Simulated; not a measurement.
Elements on the sites of an ideal fcc lattice, at a guessed lattice constant:

```
CELL_PARAMETERS angstrom
-4.11834 4.11834 -4.11834
4.11834 4.11834 4.11834
4.11834 -4.11834 -4.11834
ATOMIC_POSITIONS crystal
Al 0.00000 0.25000 0.75000
Al 0.50000 0.00000 0.50000
Al 0.50000 0.75000 0.75000
Al 0.25000 0.50000 0.25000
Al 0.25000 0.75000 0.00000
Si 0.25000 0.00000 0.75000
Si 0.75000 0.50000 0.75000
Si 0.25000 0.25000 0.50000
Si 0.00000 0.50000 0.50000
Si 0.75000 0.00000 0.25000
Si 0.75000 0.75000 0.50000
Si 0.00000 0.00000 0.00000
Si 0.75000 0.25000 0.00000
Si 0.50000 0.50000 0.00000
Ca 0.50000 0.25000 0.25000
Zn 0.00000 0.75000 0.25000
```

Cell and atoms were relaxed without symmetry on coarser meshes and computed once more. Method: DFT PBE, scalar-relativistic, plane waves, PAW.

Plane waves to 420 eV, a k mesh through Γ of 6×6×6 on the computed 16-atom cell and Gaussian smearing (0.10 eV); no spin polarisation.

The relaxation ran on 2×2×2 (shifted) and then 4×4×4 k points with a smearing of 0.1 eV, from sites shaken by 0.02 Å.

Task: What does the relaxation give?

Result: A volume of 17.59 Å³/atom and no gap on the mesh. It lies 0.14 eV/atom above the elements' standard states (static lattices, no corrections for gases). The atoms leave their sites by 0.79 Å (root mean square) and 1.37 Å at most, and the cell stretches by up to 12.9 % at fixed volume, so the lattice hasn't survived.

```
Al Si Ca Zn
1.0
    -4.18432    4.72742   -3.76833
     3.92486    4.53372    3.86284
     4.11608   -4.80104   -3.79895
Al Si Ca Zn
5 9 1 1
Direct
  0.02213 0.22363 0.65324
  0.43452 0.00139 0.52183
  0.58573 0.89591 0.89117
  0.19193 0.43385 0.16823
  0.21027 0.72715 0.97939
  0.17645 0.90500 0.66509
  0.82095 0.42467 0.82033
  0.43030 0.45763 0.61883
  0.07483 0.50652 0.49752
  0.65644 0.85189 0.25653
  0.62837 0.73624 0.53601
  0.01823 0.99328 0.90803
  0.76917 0.31319 0.06128
  0.46802 0.44932 0.96576
  0.55248 0.24442 0.28540
  0.98263 0.85923 0.19044
```

The final mesh leaves forces up to 0.07 eV/Å and stresses up to 0.6 GPa: the relaxation ran on a coarser mesh, so the cell's shape, its bonds and its energy belong partly to that mesh.

Cost: 2 runs of about 2.9 core-minutes in all (earlier runs that led there not counted), on Intel Xeon 6975P-C (Granite Rapids) (shared hosts).